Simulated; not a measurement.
The calculation used DFT PBE, scalar-relativistic, plane waves, PAW. Settings: cutoff 420 eV, Γ-centred meshes spaced at most about 0.3 Å⁻¹, and about 0.25 Å⁻¹ or finer for metals (2π included), Gaussian smearing. Spin is collinear in cells that carry moments; the others ran without spin or lost their moments.

Each guess is relaxed in cell and atoms at zero pressure, on a coarse mesh first where it starts far from rest and then on a converged one. The steps can't lower the symmetry of the start, but it can rise. Energies are static (0 K, no zero-point motion).

Two unrelaxed guesses for VMo2Se6:

A. (collinear spin from parallel moments)

```
CELL_PARAMETERS angstrom
3.58786 0.00000 0.00000
-1.79393 3.10718 0.00000
0.00000 0.00000 19.67920
ATOMIC_POSITIONS crystal
V 0.00000 0.00000 0.50000
Mo 0.00000 0.00000 0.83333
Mo 0.00000 0.00000 0.16667
Se 0.33333 0.66667 0.91667
Se 0.33333 0.66667 0.25000
Se 0.33333 0.66667 0.58333
Se 0.66667 0.33333 0.08333
Se 0.66667 0.33333 0.41667
Se 0.66667 0.33333 0.75000
```

B. (collinear spin from parallel moments)

```
CELL_PARAMETERS angstrom
3.05921 0.00000 0.00000
-1.52961 2.64935 0.00000
0.00000 0.00000 27.06816
ATOMIC_POSITIONS crystal
V 0.66667 0.33333 0.00000
Mo 0.33333 0.66667 0.76887
Mo 0.33333 0.66667 0.23113
Se 0.33333 0.66667 0.05631
Se 0.66667 0.33333 0.82518
Se 0.66667 0.33333 0.28739
Se 0.33333 0.66667 0.94369
Se 0.66667 0.33333 0.71261
Se 0.66667 0.33333 0.17482
```

Question: Which guess leads to the lower structure, and by how much?

Answer: B ends lower, by 163 meV/atom. A: P-3m1 at 24.4 Å³/atom → P-3m1 at 22.6 Å³/atom; B: P-6m2 at 24.4 Å³/atom → P-6m2 at 30.9 Å³/atom. Counting Se atoms around Mo and V (those within 1.25 times the shortest such distance or 1.15 times the sum of covalent radii, 1.27 where that leaves under three), the end of A and the end of B both have V 6, Mo 6. End of A. Conventional cell: a = 3.306 Å, c = 21.442 Å. V has 6 Se at 2.48 Å; around Mo lie 6 Se at 2.56 Å; around Se on its first site lie 3 Mo at 2.56 Å; 2 more sites not described. End of B. Conventional cell: a = 3.327 Å, c = 29.003 Å. Around V lie 6 Se at 2.50 Å; around Mo lie 6 Se at 2.54 Å; Se on its first site has 3 V at 2.50 Å; 2 more sites not described.

Cells without such a test can be saddle points. Shaken at random and relaxed again, the end of A came back. Weakly bound directions are ill-defined at this level, which has no dispersion term (P-6m2, P-3m1), and this can change margins and order among such cells. In P-3m1 an odd number of electrons in the primitive cell allows no gap without spin; a larger cell or a magnetic state could open one. No Hubbard U is applied to the 3d shell of V. Another magnetic order may lie lower.
